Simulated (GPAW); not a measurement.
# CrN (Pm-3m) in GPAW: convergence with smearing width (eV)

Aim: find how far smearing width (eV) must go before the results for CrN settle, at r2SCAN. This setting moves, with any that are tied to it; all else stays.

Everything below comes from runs of GPAW 26.7.0. Logs are shortened: lines on timing, memory, paths and dates and some standing lists are left out, and cuts for length are marked. The log counts tension as positive stress, the text compression.

### 1 The crystal as given

Symmetry: Pm-3m, No. 221, cubic system. The conventional cell has a = 2.509 Å, b = 2.509 Å, c = 2.509 Å, α = 90.00°, β = 90.00°, γ = 90.00°. Around Cr (site symmetry m-3m) lie 8 N at 2.17 Å. N (site symmetry m-3m) is surrounded by 8 Cr at 2.17 Å.

The cell was built by a generator and needn't be a form met in nature.

### 2 With smearing width (eV) 0.5

run.py

```python
from ase import Atoms
from ase.dft.bandgap import bandgap
from ase.io import write
from ase.units import GPa
from gpaw import GPAW, PW

atoms = Atoms(['Cr', 'N'],
              cell=[[2.50869, 0.0, 0.0],
                    [0.0, 2.50869, 0.0],
                    [0.0, 0.0, 2.50869]],
              scaled_positions=[[0.5, 0.5, 0.5],
                                [0.0, 0.0, 0.0]],
              pbc=True)
atoms.set_initial_magnetic_moments([3.0, 0.0])

calc = GPAW(mode=PW(800),
            xc='MGGA_X_R2SCAN+MGGA_C_R2SCAN',
            kpts={'size': (8, 8, 8), 'gamma': True},
            occupations={'name': 'methfessel-paxton', 'width': 0.5, 'order': 1},
            nbands=15,
            convergence={'density': 1e-05, 'energy': 1e-05},
            maxiter=100,
            txt='gpaw.txt')
atoms.calc = calc
energy = atoms.get_potential_energy()
forces = atoms.get_forces()
stress = atoms.get_stress()
calc.write('gs.gpw')
write('result.traj', atoms)
print(f'Energy: {energy:.6f} eV')
print('Forces (eV/A):')
print(forces.round(4))
print('Stress (GPa):', (stress / GPa).round(3))
print('Moments:', calc.get_magnetic_moments().round(3))
print('Fermi level:', round(calc.get_fermi_level(), 4), 'eV')
print(f'Gap: {bandgap(calc)[0]:.4f} eV, direct: {bandgap(calc, direct=True)[0]:.4f} eV')
```

Potentials or basis: GPAW PAW data sets (gpaw-data 1.2.1), pw.

Run with:

```sh
$ OMP_NUM_THREADS=1 python run.py
```

Wall time 77 s (1 thread of Arm Neoverse V2, shared host); peak memory 0.24 GiB.

What came out:

* Free energy: -23.2237 eV
* Pressure: -1.4 GPa
* Band gap on the k mesh: none (metal or under the smearing width)
* Net moment: 1.07 μB per cell
* Site moments: Cr +1.30; N -0.14 μB

### 3 With smearing width (eV) 0.3

run.py: that of step 2 with these lines changed.

```diff
@@ -18,3 +18,3 @@
             kpts={'size': (8, 8, 8), 'gamma': True},
-            occupations={'name': 'methfessel-paxton', 'width': 0.5, 'order': 1},
+            occupations={'name': 'methfessel-paxton', 'width': 0.3, 'order': 1},
             nbands=15,
```

Potentials or basis: GPAW PAW data sets (gpaw-data 1.2.1), pw.

Run with:

```sh
$ OMP_NUM_THREADS=1 python run.py
```

Run time: 76 s. Hardware: 1 thread of Arm Neoverse V2, shared host; peak memory 0.24 GiB.

What came out:

```yaml
Free_energy: -23.2240 eV
Pressure: -1.7 GPa
Band_gap_on_the_k_mesh: none (metal or under the smearing width)
Net_moment: 1.05 μB per cell
Site_moments: Cr +1.28; N -0.14 μB
```

### 4 With smearing width (eV) 0.2

run.py: that of step 3 with these lines changed.

```diff
@@ -18,3 +18,3 @@
             kpts={'size': (8, 8, 8), 'gamma': True},
-            occupations={'name': 'methfessel-paxton', 'width': 0.3, 'order': 1},
+            occupations={'name': 'methfessel-paxton', 'width': 0.2, 'order': 1},
             nbands=15,
```

Run with:

```sh
$ OMP_NUM_THREADS=1 python run.py
```

Run time: 87 s. Hardware: 1 thread of Arm Neoverse V2, shared host; peak memory 0.24 GiB.

Results (log left out):

```yaml
Free_energy: -23.2237 eV
Pressure: -2.3 GPa
Band_gap_on_the_k_mesh: none (metal or under the smearing width)
Net_moment: 1.00 μB per cell
Site_moments: Cr +1.22; N -0.13 μB
```

### 5 With smearing width (eV) 0.15

run.py: that of step 4 with these lines changed.

```diff
@@ -18,3 +18,3 @@
             kpts={'size': (8, 8, 8), 'gamma': True},
-            occupations={'name': 'methfessel-paxton', 'width': 0.2, 'order': 1},
+            occupations={'name': 'methfessel-paxton', 'width': 0.15, 'order': 1},
             nbands=15,
```

Run with:

```sh
$ OMP_NUM_THREADS=1 python run.py
```

It took 1.9 min on 1 thread of Arm Neoverse V2, shared host; peak memory 0.24 GiB.

Results (log left out):

```yaml
Free_energy: -23.2238 eV
Pressure: -2.7 GPa
Band_gap_on_the_k_mesh: none (metal or under the smearing width)
Net_moment: 0.97 μB per cell
Site_moments: Cr +1.19; N -0.13 μB
```

### 6 With smearing width (eV) 0.1

run.py: that of step 5 with these lines changed.

```diff
@@ -18,3 +18,3 @@
             kpts={'size': (8, 8, 8), 'gamma': True},
-            occupations={'name': 'methfessel-paxton', 'width': 0.15, 'order': 1},
+            occupations={'name': 'methfessel-paxton', 'width': 0.1, 'order': 1},
             nbands=15,
```

Potentials or basis: GPAW PAW data sets (gpaw-data 1.2.1), pw.

Run with:

```sh
$ OMP_NUM_THREADS=1 python run.py
```

It took 8.1 min on 1 thread of Arm Neoverse V2, shared host; peak memory 0.24 GiB.

No converged result was reached.

### 7 With smearing width (eV) 0.05

run.py: that of step 6 with these lines changed.

```diff
@@ -18,3 +18,3 @@
             kpts={'size': (8, 8, 8), 'gamma': True},
-            occupations={'name': 'methfessel-paxton', 'width': 0.1, 'order': 1},
+            occupations={'name': 'methfessel-paxton', 'width': 0.05, 'order': 1},
             nbands=15,
```

Run with:

```sh
$ OMP_NUM_THREADS=1 python run.py
```

It took 82 s on 1 thread of Arm Neoverse V2, shared host; peak memory 0.24 GiB.

The run converged. Its results:

```
Free energy            : -23.2217 eV
Pressure               : -0.4 GPa
Band gap on the k mesh : none (metal or under the smearing width)
Net moment             : 1.18 μB per cell
Site moments           : Cr +1.41; N -0.15 μB
```

### 8 With smearing width (eV) 0.025

run.py: that of step 7 with these lines changed.

```diff
@@ -18,3 +18,3 @@
             kpts={'size': (8, 8, 8), 'gamma': True},
-            occupations={'name': 'methfessel-paxton', 'width': 0.05, 'order': 1},
+            occupations={'name': 'methfessel-paxton', 'width': 0.025, 'order': 1},
             nbands=15,
```

Potentials or basis: GPAW PAW data sets (gpaw-data 1.2.1), pw.

Run with:

```sh
$ OMP_NUM_THREADS=1 python run.py
```

gpaw.txt:

```text
__  _  _
 | _ |_)|_||  |
 |__||  | ||/\| - 26.7.0

Input parameters:
  mode=PW(ecut=800.0),
  convergence={'density': 1e-05, 'energy': 1e-05},
  kpts=MonkhorstPack(size=(8, 8, 8), gamma=True),
  maxiter=100,
  nbands=15,
  occupations=Occupations(name='methfessel-paxton', width=0.025, order=1),
  xc=XC(name='MGGA_X_R2SCAN+MGGA_C_R2SCAN')

Diagonalizing LCAO Hamiltonian
Converting LCAO to pw mode
   .-----.
  /|     |
 * |     |
 | .-Cr--.
 |/     /
 N-----*

Atoms  # Å, Bohr magnetons
|   | symbol |        x |        y |        z |    initial magnetic moments |
|---|--------|----------|----------|----------|-----------------------------|
| 0 |     Cr | 1.254345 | 1.254345 | 1.254345 | ( 0.0000,  0.0000,  3.0000) |
| 1 |      N | 0.000000 | 0.000000 | 0.000000 | ( 0.0000,  0.0000,  0.0000) |

Unit cell  # Å
| periodic |        x |        y |        z |  lengths |    angles |
|----------|----------|----------|----------|----------|-----------|
|      yes | 2.508690 | 0.000000 | 0.000000 | 2.508690 | 90.000000 |
|      yes | 0.000000 | 2.508690 | 0.000000 | 2.508690 | 90.000000 |
|      yes | 0.000000 | 0.000000 | 2.508690 | 2.508690 | 90.000000 |

Number of symmetries: 48
Symmetry operations  # r_c * U_cc + t_c -> r_c
|    | kind |            matrix            |
|----|------|------------------------------|
|  0 |  E   |  1, 0, 0,  0, 1, 0,  0, 0, 1 |
|  1 |  σ   |  1, 0, 0,  0, 1, 0,  0, 0,-1 |
|  2 |  σ   |  1, 0, 0,  0, 0, 1,  0, 1, 0 |
|  3 |  C4  |  1, 0, 0,  0, 0, 1,  0,-1, 0 |
|  4 |  C4  |  1, 0, 0,  0, 0,-1,  0, 1, 0 |
|  5 |  σ   |  1, 0, 0,  0, 0,-1,  0,-1, 0 |
|  6 |  σ   |  1, 0, 0,  0,-1, 0,  0, 0, 1 |
|  7 |  C2  |  1, 0, 0,  0,-1, 0,  0, 0,-1 |
|  8 |  σ   |  0, 1, 0,  1, 0, 0,  0, 0, 1 |
|  9 |  C2  |  0, 1, 0,  1, 0, 0,  0, 0,-1 |
| 10 |  C3  |  0, 1, 0,  0, 0, 1,  1, 0, 0 |
| 11 |  S6  |  0, 1, 0,  0, 0, 1, -1, 0, 0 |
| 12 |  S6  |  0, 1, 0,  0, 0,-1,  1, 0, 0 |
| 13 |  C3  |  0, 1, 0,  0, 0,-1, -1, 0, 0 |
| 14 |  C4  |  0, 1, 0, -1, 0, 0,  0, 0, 1 |
| 15 |  S4  |  0, 1, 0, -1, 0, 0,  0, 0,-1 |
| 16 |  C3  |  0, 0, 1,  1, 0, 0,  0, 1, 0 |
| 17 |  S6  |  0, 0, 1,  1, 0, 0,  0,-1, 0 |
| 18 |  σ   |  0, 0, 1,  0, 1, 0,  1, 0, 0 |
| 19 |  C4  |  0, 0, 1,  0, 1, 0, -1, 0, 0 |
| 20 |  C2  |  0, 0, 1,  0,-1, 0,  1, 0, 0 |
| 21 |  S4  |  0, 0, 1,  0,-1, 0, -1, 0, 0 |
| 22 |  S6  |  0, 0, 1, -1, 0, 0,  0, 1, 0 |
| 23 |  C3  |  0, 0, 1, -1, 0, 0,  0,-1, 0 |
| 24 |  S6  |  0, 0,-1,  1, 0, 0,  0, 1, 0 |
| 25 |  C3  |  0, 0,-1,  1, 0, 0,  0,-1, 0 |
| 26 |  C4  |  0, 0,-1,  0, 1, 0,  1, 0, 0 |
| 27 |  σ   |  0, 0,-1,  0, 1, 0, -1, 0, 0 |
| 28 |  S4  |  0, 0,-1,  0,-1, 0,  1, 0, 0 |
| 29 |  C2  |  0, 0,-1,  0,-1, 0, -1, 0, 0 |
| 30 |  C3  |  0, 0,-1, -1, 0, 0,  0, 1, 0 |
| 31 |  S6  |  0, 0,-1, -1, 0, 0,  0,-1, 0 |
| 32 |  C4  |  0,-1, 0,  1, 0, 0,  0, 0, 1 |
| 33 |  S4  |  0,-1, 0,  1, 0, 0,  0, 0,-1 |
| 34 |  S6  |  0,-1, 0,  0, 0, 1,  1, 0, 0 |
| 35 |  C3  |  0,-1, 0,  0, 0, 1, -1, 0, 0 |
| 36 |  C3  |  0,-1, 0,  0, 0,-1,  1, 0, 0 |
| 37 |  S6  |  0,-1, 0,  0, 0,-1, -1, 0, 0 |
| 38 |  σ   |  0,-1, 0, -1, 0, 0,  0, 0, 1 |
| 39 |  C2  |  0,-1, 0, -1, 0, 0,  0, 0,-1 |
[... 111 lines left out ...]

density mixing:
  MSR1-Mixer
  Pratt-step length: 0.05
  Maximum mixing coefficient: 0.75
  Old densities: 10
  SVD Regularization: 0.005
  Good broyden scale: 1.0
  Trust region scale: 1.0
  Backstep threshold: 4.0
  History deletion threshold: 6.0
  Fourier metric: weight=20.0, sigma=0.015

occupation numbers:
  Methfessel-Paxton:
    width: 0.0250  # eV
    order: 1

poisson solver:
  ecut: 6400.0  # eV

xc functional:
  name: MGGA_X_R2SCAN+MGGA_C_R2SCAN with 2 nearest neighbor stencil

convergence criteria:
- Maximum integral of absolute [dens]ity change: 1e-05 electrons / valence electron
- Maximum [total energy] change in last 3 cyles: 1e-05 eV / valence electron
- Maximum integral of absolute [eigenst]ate change: 4e-08 eV^2 / valence electron
maximum number of iterations: 100

SCF iterations
|iter     | |      energy | eigst |  dens |  magmom |
|---------|-|-------------|-------|-------|---------|
|iter:   1| |  -24.613778 | +0.11 |       |  +2.9877|
|iter:   2| |  -22.730897 | -1.07 | -0.57 |  +2.9093|
|iter:   3| |  -22.779845 | -1.52 | -0.65 |  +2.5633|
|iter:   4| |  -22.985716 | -2.40 | -0.87 |  +2.2108|
|iter:   5| |  -23.167887 | -2.21 | -1.03 |  +1.6659|
|iter:   6| |  -23.212498 | -2.57 | -1.45 |  +1.3694|
|iter:   7| |  -23.218097 | -3.62 | -1.84 |  +1.2782|
|iter:   8| |  -23.219833 | -4.27 | -2.13 |  +1.2660|
|iter:   9| |  -23.220926 | -4.40 | -2.34 |  +1.2227|
|iter:  10| |  -23.220841 | -5.55 | -2.42 |  +1.2261|
|iter:  11| |  -23.221236 | -5.24 | -2.45 |  +1.2054|
|iter:  12| |  -23.221718 | -4.93 | -2.47 |  +1.1807|
|iter:  13| |  -23.221732 | -5.12 | -2.55 |  +1.1585|
|iter:  14| |  -23.221825c| -5.09 | -2.59 |  +1.1898|
|iter:  15| |  -23.221894 | -5.18 | -2.74 |  +1.1678|
|iter:  16| |  -23.221934c| -5.70 | -2.89 |  +1.1830|
|iter:  17| |  -23.221940c| -6.02 | -3.22 |  +1.1772|
|iter:  18| |  -23.221944c| -6.62 | -3.55 |  +1.1800|
|iter:  19| |  -23.221944c| -7.48c| -3.91 |  +1.1789|
|iter:  20| |  -23.221944c| -8.30c| -4.42 |  +1.1792|
|iter:  21| |  -23.221944c| -8.36c| -4.98 |  +1.1792|
|iter:  22| |  -23.221944c| -9.31c| -5.71c|  +1.1792|

Converged in 22 steps
Energy contributions relative to reference atoms: (reference = -30064.098954)

Energy contributions:
  Kinetic:          -5.355319
  Coulomb:           1.225397
  Zero:              0.279653
  External:          0.000000
  Xc:              -19.371787
  Entropy:           0.000168
  Spinorbit:         0.000000
  ----------------------------
  Free energy:     -23.221888
  Extrapolated:    -23.221944

dipole moment: (-6.244532, -6.244532, -6.244532)  # |e|*Ang

Total magnetic moment: (0.000000, 0.000000, 1.179169)

Local magnetic moments
|        x |        y |         z |
|----------|----------|-----------|
| 0.000000 | 0.000000 |  1.412215 |  # Cr   0
| 0.000000 | 0.000000 | -0.146437 |  # N    1

Fermi level: 13.012
Eigenvalues  # (at kpt = [0.000, 0.000, 0.000])
| band index |      eig [eV] | occ [0-1] |      eig [eV] | occ [0-1] |
|------------|---------------|-----------|---------------|-----------|
|          0 |        -5.959 |     1.000 |        -6.338 |     1.000 |
|          1 |         8.997 |     1.000 |        10.032 |     1.000 |
|          2 |         8.997 |     1.000 |        10.032 |     1.000 |
|          3 |        12.019 |     1.000 |        11.418 |     1.000 |
|          4 |        12.019 |     1.000 |        11.418 |     1.000 |
|          5 |        12.019 |     1.000 |        11.418 |     1.000 |
|          6 |        13.096 |    -0.000 |        15.478 |     0.000 |
|          7 |        13.096 |    -0.000 |        15.478 |     0.000 |
|          8 |        13.096 |    -0.000 |        15.478 |     0.000 |
|          9 |        20.956 |     0.000 |        21.218 |     0.000 |
|         10 |        21.509 |     0.000 |        23.144 |     0.000 |
|         11 |        21.509 |     0.000 |        23.144 |     0.000 |
|         12 |        21.509 |     0.000 |        23.144 |     0.000 |
|         13 |        30.761 |     0.000 |        31.076 |     0.000 |
|         14 |        30.761 |     0.000 |        31.076 |     0.000 |

No gap
No difference between direct/indirect transitions

Forces  # eV/Ang
|        x |        y |        z |
|----------|----------|----------|
|  0.00000 |  0.00000 |  0.00000 |  # Cr   0
| -0.00000 | -0.00000 | -0.00000 |  # N    1

Stress tensor  # eV/Ang^3
|        x |        y |        z |
|----------|----------|----------|
| 0.002439 | 0.000000 | 0.000000 |
| 0.000000 | 0.002439 | 0.000000 |
| 0.000000 | 0.000000 | 0.002439 |

# Writing to gs.gpw (mode='')
```

Run time: 1.7 min. Hardware: 1 thread of Arm Neoverse V2, shared host; peak memory 0.24 GiB.

Results:

```yaml
Free_energy: -23.2219 eV
Pressure: -0.4 GPa
Band_gap_on_the_k_mesh: none (metal or under the smearing width)
Net_moment: 1.18 μB per cell
Site_moments: Cr +1.41; N -0.15 μB
```

### 9 With smearing width (eV) 0.01

run.py: that of step 8 with these lines changed.

```diff
@@ -18,3 +18,3 @@
             kpts={'size': (8, 8, 8), 'gamma': True},
-            occupations={'name': 'methfessel-paxton', 'width': 0.025, 'order': 1},
+            occupations={'name': 'methfessel-paxton', 'width': 0.01, 'order': 1},
             nbands=15,
```

Potentials or basis: GPAW PAW data sets (gpaw-data 1.2.1), pw.

Run with:

```sh
$ OMP_NUM_THREADS=1 python run.py
```

Wall time 6 min (1 thread of Arm Neoverse V2, shared host).

The run was cut off at its time limit.

### 10 The series at a glance

```csv
smearing width (eV),"energy less the tightest run, at zero smearing (meV/atom)",pressure (GPa),largest site moment (μB),SCF cycles,CPU time (s),peak memory (GiB)
0.5,-0.92,-1.39,1.30,16,77,0.24
0.3,-1.02,-1.69,1.28,16,76,0.24
0.2,-0.82,-2.29,1.22,19,87,0.24
0.15,-1.04,-2.68,1.19,25,110,0.24
0.1,not converged,-,-,-,-,-
0.05,0.05,-0.35,1.41,18,81,0.24
0.025,0.00,-0.39,1.41,22,100,0.24
0.01,timed out after 360 s,-,-,-,-,-
```

Against the tightest run, the energy stays within 1 meV/atom from 0.05 on; the pressure stays within 0.1 GPa from 0.05 on; the largest site moment stays within 0.02 μB from 0.05 on. Narrower smearing needs a denser k mesh, so at a fixed mesh the narrowest width isn't the most accurate. The tightest run that finished is the yardstick and may itself not be fully converged.

Caveats: this smearing can pin the Fermi level at a band edge; the PAW data sets were made with another functional, which shifts forces and pressure a little; a cell with one magnetic atom can't hold antiferromagnetic order, which such compounds often take.
